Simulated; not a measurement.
input.yaml

```yaml
crystal:
  lattice:
    - [3.5682022951, 0.0, 0.0]
    - [-1.7841011475, 3.0901538334, 0.0]
    - [0.0, 0.0, 5.8542939755]
  atoms:
    - { symbol: Yb, position: [0.3333333333, 0.6666666667, 0.25] }
    - { symbol: Yb, position: [0.6666666667, 0.3333333333, 0.75] }
hamiltonian:
  xc: pbesol
  pseudopotentials:
    kind: paw
    paw:
      Yb: "pseudopotentials/Yb.paw"
basis:
  ecutwfc: 420
  fft_grid_basis: typed
kpoints:
  mp_grid: { grid: [17, 17, 9], shift: [0, 0, 0] }
magnetization:
  spin_polarized: false
scf:
  occupations: { method: fermi_dirac, width: 0.1 }
```

Terminal output

```
Warning: the record states the generating functional pbe (its physics header spells it `PBE`), which answers neither for hamiltonian.xc's functional nor for the pbesol family's — results may be inconsistent (PPs are generated against a specific XC)
band count auto-derived: 30 (N_el = 48.0; filled up to band 24; 29 by the electrons, moments and atoms)
Engine: dft, aarch64-unknown-linux-gnu
Pseudopotentials: kind: paw
Pseudopotential: Yb, paw, valence charge 24, recommended cutoff 420 eV (normal) 
Functional definition: PBEsol
  exchange = pbesol_x
  correlation = pbesol_c
Crystal: 2 atoms, lattice volume = 64.551 Å³
Basis set: ecut = 420 eV, 1273 PW (Γ)
Bands: 30, of which v1, the nominal top of the filled ones, is band 24 counted from 1 (23 counted from 0)
Symmetry: 24 space group operations
Space group: P63/mmc (ITA 194), of the structure as read, at distance tolerance 4.0e-5 Å
k-points: 165 of 2601
Non-local potential: Yb, projectors of the file, l = 0: 3, l = 1: 2, l = 2: 2, l = 3: 3
PAW form: soft (Blöchl's): semilocal exchange-correlation on the pseudo side does not see the compensation charge
PAW frozen core: Yb, regenerated for the run's functional, and the local potential with it (the file was generated under x = pbe(κ = 0.804, μ = 0.2195149727645171), c = pbe(β = 0.06672455060314922))
PAW one-centre angular grid: Yb, 590 points (default); XC on 64 Gauss nodes
Initial density: superposition of atomic densities (neutral atoms: chi_scale 0, normalization atom), corrected by the library's trained network
Initial wavefunctions: pseudopotential atomic-orbital guess
Functional: x = pbesol(κ = 0.804, μ = 0.12345679012345678), c = pbesol(β = 0.046)
SCF iter   1: F=—  HF=-27353.093479 eV  |F-HF|=—  |Δ(HF+E_count)|=         —  Δρ=5.84e-3  dr2=2.05e-2  ethr=1.77e-3  ⟨swp⟩=5.6  Hψ=19408  notcnv=0
SCF iter   2: F=—  HF=-27353.084992 eV  |F-HF|=—  |Δ(HF+E_count)|=   8.49e-3  Δρ=3.52e-3  dr2=7.75e-3  ethr=4.27e-5  ⟨swp⟩=2.0  Hψ=10337  notcnv=0  defer=1
SCF iter   3: F=—  HF=-27353.083798 eV  |F-HF|=—  |Δ(HF+E_count)|=   1.19e-3  Δρ=4.17e-4  dr2=1.26e-4  ethr=1.61e-5  ⟨swp⟩=1.0  Hψ=5016  notcnv=0  defer=1
SCF iter   4: F=—  HF=-27353.083923 eV  |F-HF|=—  |Δ(HF+E_count)|=   1.25e-4  Δρ=2.75e-4  dr2=5.40e-5  ethr=2.63e-7  ⟨swp⟩=2.1  Hψ=8957  notcnv=0  defer=1
SCF iter   5: F=—  HF=-27353.083906 eV  |F-HF|=—  |Δ(HF+E_count)|=   1.76e-5  Δρ=2.32e-4  dr2=4.16e-5  ethr=1.13e-7  ⟨swp⟩=2.0  Hψ=8970  notcnv=0  defer=1
SCF iter   6: F=—  HF=-27353.083905 eV  |F-HF|=—  |Δ(HF+E_count)|=   3.62e-7  Δρ=8.43e-5  dr2=4.89e-6  ethr=8.66e-8  ⟨swp⟩=2.3  Hψ=8591  notcnv=0  defer=1
SCF iter   7: F=—  HF=-27353.083905 eV  |F-HF|=—  |Δ(HF+E_count)|=   4.44e-7  Δρ=2.13e-5  dr2=2.35e-7  ethr=1.02e-8  ⟨swp⟩=1.6  Hψ=6032  notcnv=0  defer=1
SCF iter   8: F=—  HF=-27353.083904 eV  |F-HF|=—  |Δ(HF+E_count)|=   6.17e-7  Δρ=7.38e-6  dr2=2.17e-8  ethr=2.08e-10  ⟨swp⟩=4.3  Hψ=17200  notcnv=0
SCF iter   9: F=-27353.083904 eV  HF=-27353.083904 eV  |F-HF|=1.38e-10  |Δ(HF+E_count)|=   7.34e-8  Δρ=1.97e-6  dr2=1.37e-9  ethr=4.53e-11  ⟨swp⟩=4.4  Hψ=16469  notcnv=0
SCF 1 converged in 9 iterations: F = -27353.083904 eV  dr2 = 1.37e-9
SCF converged after 9 iterations
Free energy (F): -27353.083904 eV
Harris-Foulkes:  -27353.083904 eV  (|F-HF|=1.38e-10)
Internal energy: -27352.905604 eV  (E = F + TS)
E sigma→0 (E₀):  -27352.994754 eV
Entropy (-TS):   -0.178300 eV (-89.150 meV/atom)
Fermi energy:    11.874753 eV
--- Per-component energies (eV) ---
  E_band       = 54.416760
  E_kinetic    = 713.757984
  E_local      = -12114.698304  (includes V_loc(G=0)·N_el)
  E_nonlocal   = 1101.437362
  E_hartree    = 5262.443418
  E_xc         = -325.252263
  E_vxc        = -406.996129  (∫ρ·V_xc dr)
  E_paw        = -14469.035059  (= ΣΔE_a)
  E_vpaw       = 236.027460  (= ΣTr[D̂ρ^β])
  E_aug_tail   = 0.000005  (compensation charges beyond the density's cutoff)
  E_ewald      = -7523.817135
  E_core_change = 2.258388  (= ΣΔE_core)
  E_smearing   = -0.178300  (= −TS)
  E_closure    = -0.000000  (closes the sum)
  Σ components = -27353.083904   (vs F -27353.083904, Δ=0.00e0)
```

The run behind this (2 atoms in its input) took 8.8 s of wall time on 2 threads of Arm Neoverse V1. The host was shared, and the program was a development build.
